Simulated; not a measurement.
# Is Nb(100) film of 3 layers a stable metal?

The plan: relax Nb(100) film of 3 layers, check its phonons, and, if the lattice is stable, compute its Eliashberg function and ρ(T).

Main program and level: unnamed code; DFT PBEsol, scalar-relativistic, plane waves, PAW.

## 1. The starting structure

The cell holds 3 atoms: 3 Nb. Cell: a = 3.300 Å, b = 3.300 Å, c = 14.300 Å, α = 90.0°, β = 90.0°, γ = 90.0°. It derives from Nb. Vacuum lies along c.

## 2. Rough relaxation

The start is far from rest, so a relaxation with loose thresholds does the first part.

input.yaml reads:

```yaml
crystal:
  lattice:
    - [3.3, 0.0, 0.0]
    - [0.0, 3.3, 0.0]
    - [0.0, 0.0, 14.3]
  atoms:
    - { symbol: Nb, position: [0.0, 0.0, 0.38461538] }
    - { symbol: Nb, position: [0.5, 0.5, 0.5] }
    - { symbol: Nb, position: [0.0, 0.0, 0.61538462] }
  periodic: [true, true, false]
kpoints:
  mp_grid: { grid: [6, 6, 1] }
hamiltonian:
  xc: pbesol
scf:
  occupations: { method: gaussian, width: 0.1 }
output:
  forces: true
  stress: true
  eigenvalues: true
relax:
  adjacent_minimum: "off"
  f_tol: 0.05
  max_steps: 80
  cell: { stress_2d_tol: 0.02 }
```

Command:

```sh
dft run input.yaml --threads 4 --pin off --max-ram 16384MiB --backend cpu --events-out ev --progress --plain --runs-dir out
```

Numbers of over 12 decimals in the logs are rounded to 6 here.

Output:

```text
Warning: crystal.periodic: the lattice vector that does not repeat stood 0.000° off the slab's normal, 14.300 Å along it as the deck builds it. The run solves the slab on a vector along the normal, 30.400 Å long, with every atom where it was (on the deck's vector they left 11.00 Å outside them, and the widest stretch free of ions among them is 1.65 Å). A fractional position that the run reports is one of the run's ce [...]
The last accepted step is kept in <dir> (removed where the run ends without a failure and the disk answers)
crystal.periodic: the lattice vector that does not repeat stood 0.000° off the slab's normal, 14.300 Å along it as the deck builds it. The run solves the slab on a vector along the normal, 30.400 Å long, with every atom where it was (on the deck's vector they left 11.00 Å outside them, and the widest stretch free of ions among them is 1.65 Å). A fractional position that the run reports is one of the run's cell, which [...]
Engine: dft, aarch64-unknown-linux-gnu
Pseudopotentials: kind: paw
Pseudopotential: Nb, paw, valence charge 13, recommended cutoff 420 eV (normal), Nb.paw
Functional definition: PBEsol
  exchange = pbesol_x
  correlation = pbesol_c
Crystal: 3 atoms, lattice volume = 331.056 Å³
Basis set: ecut = 420 eV, 6525 PW (Γ), exchange–correlation on 48×48×432 points (8 copies of the dense FFT grid, shifted against one another)
Bands: 24, of which v1, the nominal top of the filled ones, is band 20 counted from 1 (19 counted from 0)
Symmetry: 16 space group operations
Space group: P4/mmm (ITA 123), of the structure as read, at distance tolerance 6.9e-5 Å
k-points: 10 of 36
Non-local potential: Nb, projectors of the file, l = 0: 3, l = 1: 2, l = 2: 2, l = 3: 1
PAW form: soft (Blöchl's): semilocal exchange-correlation on the pseudo side does not see the compensation charge
PAW frozen core: Nb, regenerated for the run's functional, and the local potential with it (the file was generated under x = pbe(κ = 0.804, μ = 0.219515), c = pbe(β = 0.066725))
PAW one-centre angular grid: Nb, 590 points (default); XC on 64 Gauss nodes
Initial density: superposition of atomic densities (neutral atoms: chi_scale 0, normalization atom), corrected by the library's trained network
Initial wavefunctions: pseudopotential atomic-orbital guess
Functional: x = pbesol(κ = 0.804, μ = 0.123457), c = pbesol(β = 0.046)
SCF iter   1: F=—  HF=-13482.463138 eV  |F-HF|=—  |Δ(HF+E_count)|=         —  Δρ=3.11e-3  dr2=1.28e-1  ethr=1.77e-3  ⟨swp⟩=9.7  Hψ=1612  notcnv=0
preconditioner: auto → LDOS  [insulator: Δε(μ)=0.189 eV  Ē_g=2.744 eV  σ=0.100 eV  W_gap=0.68  n_scr=22 (ndim 8)  ℏωp=7.9 eV  f_vac=0.736  D(μ)=2.79/eV (n_scr^D=10)  ε∞_Penn≈9.3  β→1.0]
SCF iter   2: F=—  HF=-13482.474890 eV  |F-HF|=—  |Δ(HF+E_count)|=   1.18e-2  Δρ=3.61e-3  dr2=3.06e-1  ethr=3.29e-4  ⟨swp⟩=3.2  Hψ=567  notcnv=0  defer=2  recentre
SCF iter   3: F=—  HF=-13482.449206 eV  |F-HF|=—  |Δ(HF+E_count)|=   2.57e-2  Δρ=9.02e-4  dr2=1.12e-2  ethr=3.29e-4  ⟨swp⟩=2.4  Hψ=384  notcnv=0  defer=2
SCF iter   4: F=—  HF=-13482.448958 eV  |F-HF|=—  |Δ(HF+E_count)|=   2.48e-4  Δρ=2.72e-4  dr2=4.21e-4  ethr=2.86e-5  ⟨swp⟩=2.9  Hψ=395  notcnv=0  defer=1
SCF iter   5: F=—  HF=-13482.448942 eV  |F-HF|=—  |Δ(HF+E_count)|=   1.68e-5  Δρ=7.27e-5  dr2=3.23e-5  ethr=1.08e-6  ⟨swp⟩=3.6  Hψ=500  notcnv=0  defer=1
SCF iter   6: F=—  HF=-13482.449118 eV  |F-HF|=—  |Δ(HF+E_count)|=   1.76e-4  Δρ=4.64e-5  dr2=1.55e-5  ethr=8.27e-8  ⟨swp⟩=3.6  Hψ=550  notcnv=0
SCF iter   7: F=—  HF=-13482.449118 eV  |F-HF|=—  |Δ(HF+E_count)|=   1.52e-7  Δρ=9.52e-6  dr2=5.07e-7  ethr=3.97e-8  ⟨swp⟩=2.9  Hψ=373  notcnv=0
iter 8 did not close the SCF: its close was put off until two iterations running show no level that it waits for move by more than its bar (scf_convergence_deferred on its scf_iter line)
SCF iter   8: F=-13482.449118 eV  HF=-13482.449118 eV  |F-HF|=9.88e-9  |Δ(HF+E_count)|=   7.34e-7  Δρ=2.81e-6  dr2=7.30e-8  ethr=2.56e-10  ⟨swp⟩=13.3  Hψ=1540  notcnv=0
iter 9 did not close the SCF: its close was put off until two iterations running show no level that it waits for move by more than its bar (scf_convergence_deferred on its scf_iter line)
SCF iter   9: F=-13482.449119 eV  HF=-13482.449119 eV  |F-HF|=1.72e-9  |Δ(HF+E_count)|=   4.22e-8  Δρ=7.71e-7  dr2=1.41e-8  ethr=1.87e-10  ⟨swp⟩=3.6  Hψ=956  notcnv=0
SCF iter  10: F=-13482.449119 eV  HF=-13482.449119 eV  |F-HF|=2.67e-10  |Δ(HF+E_count)|=   9.15e-9  Δρ=3.55e-7  dr2=1.79e-9  ethr=3.63e-11  ⟨swp⟩=3.9  Hψ=827  notcnv=0
SCF 1 converged in 10 iterations: F = -13482.449119 eV  dr2 = 1.79e-9
  greatest PAW one-centre occupation: 0.998 electrons in one spin orbital (limit 2), on the Nb atom at site 1 (counted from 0), in its partial waves of l = 0
relax step   1: F+E_penalty+E_count = -13482.44911852 eV  Δ(F+E_penalty+E_count) = +0.000e0 eV  max|allowed force component| = 2.238e0 eV/Å  Δτ_max = 0.0000 Å  P = -9.991 N/m  Ω = 331.056 Å³  fix = [c, alpha, beta]  reactions: c +0.000 N/m  (10 SCF iters, dr2 threshold 1.00e-7 eV, accepted)
Crystal: 3 atoms, lattice volume = 323.004 Å³
Basis set: ecut = 420 eV, 6397 PW (Γ), exchange–correlation on 48×48×432 points (8 copies of the dense FFT grid, shifted against one another)
Initial density: handed on by an earlier stage of this run
Initial wavefunctions: those handed on with the density
SCF iter   1: F=—  HF=-13483.271172 eV  |F-HF|=—  |Δ(HF+E_count)|=         —  Δρ=1.37e-2  dr2=1.52e0  ethr=3.10e-3  ⟨swp⟩=15.2  Hψ=1626  notcnv=0
preconditioner: auto → LDOS  [insulator: Δε(μ)=0.291 eV  Ē_g=3.271 eV  σ=0.100 eV  W_gap=0.78  n_scr=18 (ndim 8)  ℏωp=8.0 eV  f_vac=0.751  D(μ)=1.17/eV (n_scr^D=6)  ε∞_Penn≈7.0  β→1.0]
SCF iter   2: F=—  HF=-13483.556773 eV  |F-HF|=—  |Δ(HF+E_count)|=   2.86e-1  Δρ=1.67e-2  dr2=5.05e0  ethr=3.10e-3  ⟨swp⟩=3.4  Hψ=550  notcnv=0  defer=3  recentre
SCF iter   3: F=—  HF=-13483.116265 eV  |F-HF|=—  |Δ(HF+E_count)|=   4.41e-1  Δρ=5.74e-3  dr2=2.65e-1  ethr=3.10e-3  ⟨swp⟩=3.2  Hψ=483  notcnv=0  defer=3
SCF iter   4: F=—  HF=-13483.083582 eV  |F-HF|=—  |Δ(HF+E_count)|=   3.27e-2  Δρ=1.07e-3  dr2=6.74e-3  ethr=6.80e-4  ⟨swp⟩=2.9  Hψ=459  notcnv=0  defer=2
SCF iter   5: F=—  HF=-13483.081912 eV  |F-HF|=—  |Δ(HF+E_count)|=   1.67e-3  Δρ=2.53e-4  dr2=6.78e-4  ethr=1.73e-5  ⟨swp⟩=3.5  Hψ=485  notcnv=0  defer=2
SCF iter   6: F=—  HF=-13483.081999 eV  |F-HF|=—  |Δ(HF+E_count)|=   8.74e-5  Δρ=7.09e-5  dr2=5.76e-5  ethr=1.74e-6  ⟨swp⟩=3.0  Hψ=433  notcnv=0  defer=2
[...]
Crystal: 3 atoms, lattice volume = 312.357 Å³
Basis set: ecut = 420 eV, 6133 PW (Γ), exchange–correlation on 48×48×432 points (8 copies of the dense FFT grid, shifted against one another)
iter 1 solved again at ethr=7.13e-5 eV; its pass at ethr=3.10e-3 eV (dr2=2.78e-2 eV) is discarded
SCF iter   1: F=—  HF=-13483.108362 eV  |F-HF|=—  |Δ(HF+E_count)|=         —  Δρ=1.49e-3  dr2=3.01e-2  ethr=7.13e-5  ⟨swp⟩=3.2  Hψ=1953  notcnv=0
preconditioner: auto → LDOS  [metal: Δε(μ)=0.070 eV  Ē_g=3.237 eV  σ=0.100 eV  W_gap=0.37  n_scr=18 (ndim 8)  ℏωp=8.1 eV  f_vac=0.750  D(μ)=1.82/eV (n_scr^D=8)  β→1.0]
SCF iter   2: F=—  HF=-13483.112406 eV  |F-HF|=—  |Δ(HF+E_count)|=   4.04e-3  Δρ=2.22e-3  dr2=6.93e-2  ethr=7.13e-5  ⟨swp⟩=2.9  Hψ=444  notcnv=0  recentre
SCF iter   3: F=—  HF=-13483.105624 eV  |F-HF|=—  |Δ(HF+E_count)|=   6.78e-3  Δρ=5.60e-4  dr2=3.90e-3  ethr=7.13e-5  ⟨swp⟩=2.8  Hψ=372  notcnv=0
SCF iter   4: F=—  HF=-13483.105247 eV  |F-HF|=—  |Δ(HF+E_count)|=   3.77e-4  Δρ=1.16e-4  dr2=7.84e-5  ethr=1.00e-5  ⟨swp⟩=3.1  Hψ=398  notcnv=0
SCF iter   5: F=—  HF=-13483.105396 eV  |F-HF|=—  |Δ(HF+E_count)|=   1.49e-4  Δρ=2.99e-5  dr2=3.52e-6  ethr=2.01e-7  ⟨swp⟩=3.7  Hψ=499  notcnv=0
SCF iter   6: F=—  HF=-13483.105398 eV  |F-HF|=—  |Δ(HF+E_count)|=   2.46e-6  Δρ=1.36e-5  dr2=1.12e-6  ethr=9.01e-9  ⟨swp⟩=3.3  Hψ=528  notcnv=0
iter 7 did not close the SCF: its close was put off until two iterations running show no level that it waits for move by more than its bar (scf_convergence_deferred on its scf_iter line)
SCF iter   7: F=-13483.105398 eV  HF=-13483.105398 eV  |F-HF|=3.43e-8  |Δ(HF+E_count)|=   1.91e-7  Δρ=3.38e-6  dr2=5.59e-8  ethr=7.69e-10  ⟨swp⟩=8.4  Hψ=1551  notcnv=0
iter 8 did not close the SCF: its close was put off until two iterations running show no level that it waits for move by more than its bar (scf_convergence_deferred on its scf_iter line)
SCF iter   8: F=-13483.105398 eV  HF=-13483.105398 eV  |F-HF|=1.58e-8  |Δ(HF+E_count)|=   4.90e-8  Δρ=1.58e-6  dr2=2.30e-8  ethr=1.43e-10  ⟨swp⟩=4.0  Hψ=1017  notcnv=0
SCF iter   9: F=-13483.105398 eV  HF=-13483.105398 eV  |F-HF|=9.90e-10  |Δ(HF+E_count)|=   1.12e-9  Δρ=2.36e-7  dr2=3.84e-10  ethr=5.90e-11  ⟨swp⟩=3.3  Hψ=860  notcnv=0
SCF 3 converged in 9 iterations: F = -13483.105398 eV  dr2 = 3.84e-10
relax step   3: F+E_penalty+E_count = -13483.10539789 eV  Δ(F+E_penalty+E_count) = -2.322e-2 eV  max|allowed force component| = 2.149e-2 eV/Å  Δτ_max = 0.0126 Å  P = +0.456 N/m  Ω = 312.357 Å³  energy of the carried Pulay correction = +3.644e-4 eV  fix = [c, alpha, beta]  reactions: c +0.000 N/m  (9 SCF iters, dr2 threshold 3.00e-7 eV, accepted)
[...]
relax step   4: F+E_penalty+E_count = -13483.10604408 eV  Δ(F+E_penalty+E_count) = -6.462e-4 eV  max|allowed force component| = 4.037e-3 eV/Å  Δτ_max = 0.0027 Å  P = -0.011 N/m  Ω = 313.946 Å³  energy of the carried Pulay correction = +3.326e-4 eV  fix = [c, alpha, beta]  reactions: c +0.000 N/m  (5 SCF iters, dr2 threshold 2.93e-7 eV, accepted)
Initial wavefunctions: pseudopotential atomic-orbital guess (no wavefunctions were taken with the density)
iter 1 solved again at ethr=3.84e-8 eV; its pass at ethr=3.10e-3 eV (dr2=1.50e-5 eV) is discarded
SCF iter   1: F=—  HF=-13483.105513 eV  |F-HF|=—  |Δ(HF+E_count)|=         —  Δρ=2.86e-5  dr2=3.43e-7  ethr=3.84e-8  ⟨swp⟩=7.4  Hψ=2950  notcnv=0
preconditioner: auto → LDOS  [metal: Δε(μ)=0.036 eV  Ē_g=3.201 eV  σ=0.100 eV  W_gap=0.20  n_scr=18 (ndim 8)  ℏωp=8.1 eV  f_vac=0.750  D(μ)=1.82/eV (n_scr^D=8)  β→1.0]
SCF iter   2: F=—  HF=-13483.105686 eV  |F-HF|=—  |Δ(HF+E_count)|=   1.73e-4  Δρ=4.60e-6  dr2=6.59e-8  ethr=8.80e-10  ⟨swp⟩=3.0  Hψ=527  notcnv=0
SCF iter   3: F=—  HF=-13483.105686 eV  |F-HF|=—  |Δ(HF+E_count)|=   4.74e-9  Δρ=3.00e-6  dr2=5.73e-8  ethr=1.69e-10  ⟨swp⟩=3.9  Hψ=633  notcnv=0
SCF iter   4: F=—  HF=-13483.105686 eV  |F-HF|=—  |Δ(HF+E_count)|=  1.69e-10  Δρ=1.15e-6  dr2=4.86e-9  ethr=1.47e-10  ⟨swp⟩=2.3  Hψ=333  notcnv=0
SCF iter   5: F=—  HF=-13483.105686 eV  |F-HF|=—  |Δ(HF+E_count)|=  4.91e-10  Δρ=2.98e-7  dr2=3.82e-10  ethr=1.25e-11  ⟨swp⟩=3.3  Hψ=532  notcnv=0
SCF iter   6: F=—  HF=-13483.105686 eV  |F-HF|=—  |Δ(HF+E_count)|=  3.44e-10  Δρ=9.17e-8  dr2=7.48e-11  ethr=1.00e-12  ⟨swp⟩=3.8  Hψ=541  notcnv=0
SCF iter   7: F=-13483.105686 eV  HF=-13483.105686 eV  |F-HF|=1.02e-10  |Δ(HF+E_count)|=  1.96e-10  Δρ=2.45e-8  dr2=1.72e-12  ethr=1.00e-12  ⟨swp⟩=11.9  Hψ=1819  notcnv=0
SCF 5 converged in 7 iterations: F = -13483.105686 eV  dr2 = 1.72e-12
relax step   5: F+E_penalty+E_count = -13483.10568575 eV  Δ(F+E_penalty+E_count) = +3.583e-4 eV  max|allowed force component| = 3.891e-3 eV/Å  Δτ_max = 0.0000 Å  P = -0.010 N/m  Ω = 313.946 Å³  fix = [c, alpha, beta]  reactions: c +0.000 N/m  stress off target by 1.04e-2 N/m on what of the cell is left free  SCF on the basis re-selected at this cell (its energy is not comparable with the rows above)  (7 SCF iters)
basis re-selected at this cell: Δ(F+E_penalty+E_count) = +3.583e-4 eV, ΔP = +0.000 N/m vs the last step (what re-selecting the basis moved, of the pressure what is left beyond the Pulay correction that the steps carried, after the strain that the cell walked since its last selection, with what the two solves' SCF thresholds leave and, on support functions, any second-order correction that the steps lacked; it is no m [...]
SCF converged after 7 iterations
Free energy (F): -13483.105686 eV
Harris-Foulkes:  -13483.105686 eV  (|F-HF|=1.02e-10)
Internal energy: -13483.096574 eV  (E = F + TS)
E sigma→0 (E₀):  -13483.101130 eV
Entropy (-TS):   -0.009112 eV (-3.037 meV/atom)
Fermi energy:    -3.644658 eV
--- Per-component energies (eV) ---
  E_band       = -1053.181072
  E_kinetic    = 1186.335902
  E_local      = -83826.495666  (includes V_loc(G=0)·N_el)
  E_nonlocal   = 369.072720
  E_hartree    = 41090.687043
  E_xc         = -521.435717
  E_vxc        = -634.851917  (∫ρ·V_xc dr)
  E_paw        = -9054.667042  (= ΣΔE_a)
  E_vpaw       = -328.616446  (= ΣTr[D̂ρ^β])
  E_aug_tail   = 0.000020  (compensation charges beyond the density's cutoff)
  E_ewald      = 37272.840040
  E_core_change = 0.566127  (= ΣΔE_core)
  E_smearing   = -0.009112  (= −TS)
  E_closure    = -0.000000  (closes the sum)
  Σ components = -13483.105686   (vs F -13483.105686, Δ=0.00e0)
--- Forces (eV/Å), atoms counted from 1 ---
  atom   1  Nb     0.00000000     0.00000000     0.00389126
  atom   2  Nb     0.00000000     0.00000000     0.00000000
  atom   3  Nb     0.00000000     0.00000000    -0.00389126
  max |Σ_I F_I| component: 0.00e0 eV/Å
--- 2D stress c σ (N/m, compression-positive) ---
       -0.010398       0.000000       0.000000
        0.000000      -0.010398       0.000000
        0.000000       0.000000       0.000000
  P = ½ c Tr σ = -0.0104 N/m
--- Band table (eV; the first three rows and the last of 10) ---
  k-point 0: bands = [... 16 lower, -5.3339, -3.6581, -3.6218, -3.4733, -3.4156, -3.4156, -2.9531, -2.9531]
  k-point 1: bands = [... 16 lower, -5.0662, -4.5160, -4.4179, -3.9432, -3.3154, -2.9355, -2.3781, -2.2856]
  k-point 2: bands = [... 16 lower, -5.2887, -4.8417, -4.7755, -4.1214, -2.6412, -2.5956, -2.1973, -1.6007]
  k-point 9: bands = [... 16 lower, -5.2036, -4.8692, -4.8692, -2.0359, -2.0359, -1.4733, -1.0369, -0.1027]
--- Relaxed structure (4 steps of the walk, 4 accepted, 1 SCFs on fresh bases) ---
  F+E_penalty+E_count = -13483.10568575 eV   max|allowed force component| = 3.891e-3 eV/Å   (the final SCF, on the basis selected at the relaxed cell)
  cell:  # Å, volume = 313.9459 Å³
    - [3.213591, 0, 0.0]
    - [0, 3.213591, 0.0]
    - [0.0, 0.0, 30.400000]
  atoms:
    - { symbol: Nb, position: [0, 0, 0.187018] }
    - { symbol: Nb, position: [0.5, 0.5, 0.235197] }
    - { symbol: Nb, position: [0, 0, 0.283377] }
```

Elapsed: 8.6 s, on 4 threads of Arm Neoverse V2, shared host; peak memory 0.6 GiB.

Relaxation path:

```tsv
step	energy less that of the first step (eV)	largest force component (eV/Å)	volume (Å³)
1	0.0000	2.2384	331.06
2	-0.6331	0.1730	323.00
3	-0.6563	0.0215	312.36
4	-0.6569	0.0040	313.95
5*	-0.6566	0.0039	313.95
```

Relaxation steps marked * repeat the geometry before them on a plane-wave basis chosen anew for their cell, so energy and pressure can jump there.

Forces are held to the 16 operations that the run works with; a distortion that breaks them can't arise in this run.

```tsv
cell as run	before	after	change
a (Å)	3.300	3.214	-2.6 %
b (Å)	3.300	3.214	-2.6 %
```

The atoms that moved most (Å, along periodic axes as changes of fractional coordinates times the final cell, across vacuum about the mean position):

```tsv
atom	dx	dy	dz	length
Nb3	0.000	0.000	-0.185	0.185
Nb1	0.000	0.000	0.185	0.185
```

Final coordinates:

```cif
data_structure
_symmetry_space_group_name_H-M 'P 1'
_symmetry_Int_Tables_number 1
_cell_length_a 3.2136
_cell_length_b 3.2136
_cell_length_c 30.4000
_cell_angle_alpha 90.000
_cell_angle_beta 90.000
_cell_angle_gamma 90.000
_cell_volume 313.95
loop_
_atom_site_label
_atom_site_type_symbol
_atom_site_fract_x
_atom_site_fract_y
_atom_site_fract_z
_atom_site_occupancy
Nb1 Nb 0.00000 0.00000 0.18702 1
Nb2 Nb 0.50000 0.50000 0.23520 1
Nb3 Nb 0.00000 0.00000 0.28338 1
```

This step gave:

```
metallic on mesh  : yes
gap on the k-mesh : 0 eV
```

The relaxation ends with a largest force component of 0.0039 eV/Å.

## 3. Relaxation

The structure is brought to rest under this functional.

input.yaml, the sections that differ from step 2:

```yaml
crystal:
  lattice:
    - [3.2135912958, 0.0, 0.0]
    - [0.0, 3.2135912958, 0.0]
    - [0.0, 0.0, 30.400000264]
  atoms:
    - { symbol: Nb, position: [0.0, 0.0, 0.1870175389] }
    - { symbol: Nb, position: [0.5, 0.5, 0.2351973664] }
    - { symbol: Nb, position: [0.0, 0.0, 0.2833771939] }
  periodic: [true, true, false]
kpoints:
  mp_grid: { grid: [10, 10, 1] }
relax:
  adjacent_minimum: "off"
  f_tol: 0.005
  max_steps: 80
  cell: { stress_2d_tol: 0.02 }
# hamiltonian, scf, output: as in step 2
```

Output:

```text
[the first part of the log is left out]
  E_paw        = -9054.722690  (= ΣΔE_a)
  E_vpaw       = -328.687967  (= ΣTr[D̂ρ^β])
  E_aug_tail   = 0.000020  (compensation charges beyond the density's cutoff)
  E_ewald      = 37272.007135
  E_core_change = 0.566127  (= ΣΔE_core)
  E_smearing   = -0.009151  (= −TS)
  E_closure    = 0.000000  (closes the sum)
  Σ components = -13483.086626   (vs F -13483.086626, Δ=0.00e0)
--- Forces (eV/Å), atoms counted from 1 ---
  atom   1  Nb     0.00000000     0.00000000     0.00016317
[...]
0.001198       0.000000       0.000000
        0.000000       0.001198       0.000000
        0.000000       0.000000       0.000000
  P = ½ c Tr σ = 0.0012 N/m
--- Band table (eV; the first three rows and the last of 21) ---
[...]
--- Relaxed structure (3 steps of the walk, 2 accepted, 1 SCFs on fresh bases) ---
[...]
cell:  # Å, volume = 314.0541 Å³
    - [3.214145, 0, 0.0]
    - [0, 3.214145, 0.0]
    - [0.0, 0.0, 30.400000264]
  atoms:
    - { symbol: Nb, position: [0, 0, 0.187095] }
    - { symbol: Nb, position: [0.5, 0.5, 0.235197] }
    - { symbol: Nb, position: [0, 0, 0.283300] }
```

Run time: 13 s. Hardware: 4 threads; peak memory 0.67 GiB.

Little changed from the start: no atom moved by 0.005 Å and no cell edge by 0.1 %.

[end of part 1 of 3]

[Logs are printed without paths, hosts, clocks, repeated set-up lines and the standing remarks that a program may print on its own settings, such as how far it seeks lower states.]

[Hosts, paths, dates, database ids (printed as entryN), source tags and the programs' standing remarks are cut or masked in the printed files.]
